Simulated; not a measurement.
**ZrSi at -0.3 GPa (stress–strain coefficients): relaxed-ion elastic tensor**

The calculation used DFT PBE0, scalar-relativistic, plane waves, PAW. Cutoff 420 eV, 6×6×6 k-points (Γ-centred), fixed occupations. No spin polarisation.

The cell is fixed (symmetry leaves no force on the atoms) and stands under -0.3 GPa:
```xyz
2
Lattice="0.0000 3.0464 3.0464 3.0464 0.0000 3.0464 3.0464 3.0464 0.0000" Properties=species:S:1:pos:R:3 pbc="T T T"
Zr    0.0000    0.0000    0.0000
Si    1.5232    1.5232    1.5232
```

The cell is the ideal cubic zincblende prototype; whether it is the stable structure of this composition wasn't checked.

Question: Give the relaxed-ion elastic constants (GPa, Voigt order xx yy zz yz xz xy, on the axes of the cell above).

Answer:
C11 = 58.8, C12 = 69.4, C13 = 69.4, C22 = 58.8, C23 = 69.4, C33 = 58.8, C44 = -2.9, C55 = -2.9, C66 = -2.9 GPa; the others vanish.

Question: Is the crystal stable against homogeneous strain?

Answer: No: the tensor has an eigenvalue of -10.6 GPa, so some strain lowers the energy.

Cost: 1 run of about 2 core-hours, on Intel Xeon Platinum 8259CL (Skylake/Cascade Lake) (shared hosts).